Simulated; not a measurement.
## Sc3SbP2: competing structures

Theory: DFT PBE, scalar-relativistic, plane waves, PAW. Settings: cutoff 420 eV, Γ-centred meshes spaced at most about 0.3 Å⁻¹, and about 0.25 Å⁻¹ or finer for metals (2π included), Gaussian smearing. Spin is collinear in cells that carry moments; the others ran without spin or lost their moments.

Formation energies are uncorrected and refer to the elements' standard structures at the same level. The references include black phosphorus.

All energies are static (0 K, no zero-point motion). The comparison covers the computed candidates alone. For metals, differences of a few meV/atom aren't resolved. Spin–orbit coupling, which can matter for Sb, is left out. The reference form of P is held partly by dispersion forces, which this level lacks. The magnetic state reached may not be the lowest.

Invented guesses were relaxed alike, and ends that match in structure, energy and magnetic state were merged. ΔE counts from the first row. Coordination counts P or Sb atoms around Sc (for each partner element, those within 1.25 times its shortest distance or 1.15 times the sum of covalent radii, where it is the nearest in units of that sum or under 1.3; a plus sign parts groups by distance over the sum of covalent radii; a slash parts the counts of unlike sites). The ends were matched against large subsets of the Crystallography Open Database and the Materials Project, so a missing match doesn't prove that a structure is unreported.

```
#                                        reached from  type and space group  atoms  Å³/atom  coordination  ΔE (meV/atom)  gap on mesh (eV)           moments  in databases
1  a relaxed cell, shaken at random and relaxed again         R3m (No. 160)      6     20.8          Sc 6              0              0.00              none      no match
2  a relaxed cell, shaken at random and relaxed again        R-3m (No. 166)      6     21.3          Sc 6             61              0.00              none      no match
3                               Mn3CoAs2 type (P-4m2)       P-4m2 (No. 115)      6     19.9      Sc 7/4+4            272              0.00              none      no match
4                              Al3Ni2Pt type (P4/mmm)      P4/mmm (No. 123)      6     19.6          Sc 8            379              0.00              none      no match
5                                         random cell       P-3m1 (No. 164)      6     23.7        Sc 4/6            381              0.00              none      no match
6                                         random cell       P-6m2 (No. 187)      6     26.5      Sc 3/1+3           1329              0.00  parallel, 0.3 μB      no match
7                                         random cell      P6/mmm (No. 191)      6     31.7          Sc 2           1481              0.00              none      no match
```

The lowest: Space group R3m (No. 160), trigonal, a = 3.772 Å, c = 30.403 Å. Sc on its first site is surrounded by 3 P at 2.62 Å and 3 Sb at 3.04 Å; around Sc on its second site lie 6 P at 2.66–2.67 Å; around Sc on its third site lie 3 P at 2.60 Å and 3 Sb at 3.00 Å; Sb is surrounded by 6 Sc at 3.00–3.04 Å; P on its first site is surrounded by 6 Sc at 2.62–2.66 Å; 1 more site not described. Its energy over the elements is −1.27 eV/atom. Whether it is stable depends on the other phases of the system, which aren't compared here. An observed structure of this formula, if there is one, may be missing.

```
Sc Sb P
1.0
     1.88616    1.08898   10.13426
    -1.88616    1.08898   10.13426
     0.00000   -2.17795   10.13426
Sc Sb P
3 1 2
Direct
  0.12457 0.12457 0.12457
  0.55605 0.55605 0.55605
  0.98700 0.98700 0.98700
  0.72159 0.72159 0.72159
  0.83943 0.83943 0.83943
  0.27376 0.27376 0.27376
```

The second: Space group R-3m (No. 166), trigonal, a = 3.806 Å, c = 30.529 Å. Sc on a site of symmetry 3m has 3 P at 2.69 Å, 3 Sb at 2.92 Å and 1 Sc at 3.16 Å; around Sc on a site of symmetry -3m lie 6 P at 2.72 Å and 2 Sc at 3.16 Å; Sb has 6 Sc at 2.92 Å; P has 6 Sc at 2.69–2.72 Å. Counting P or Sb atoms around Sc, the first and the second both have Sc 6. Shaken at random and relaxed again, row 4 falls into row 1, 0.38 eV/atom lower, so it is a saddle point or a shallow minimum. Shaken at random and relaxed again, row 5 falls into row 2, 0.32 eV/atom lower, so it is a saddle point or a shallow minimum. Cells without such a test can be saddle points.

Space group R-3m:H (No. 166). a = 3.806 Å, b = 3.806 Å, c = 30.529 Å, α = 90.00°, β = 90.00°, γ = 120.00°
```json
{"atom": "Sc", "site": "6c", "symmetry": "3m", "x": "0.6667", "y": "0.3333", "z": "0.9369"}
{"atom": "Sc", "site": "3b", "symmetry": "-3m", "x": "0.6667", "y": "0.3333", "z": "0.8333"}
{"atom": "Sb", "site": "3a", "symmetry": "-3m", "x": "0.0000", "y": "0.0000", "z": "0.0000"}
{"atom": "P", "site": "6c", "symmetry": "3m", "x": "0.3333", "y": "0.6667", "z": "0.8861"}
```

Some types were kept out of the candidates beforehand, so the set may lack a known form.
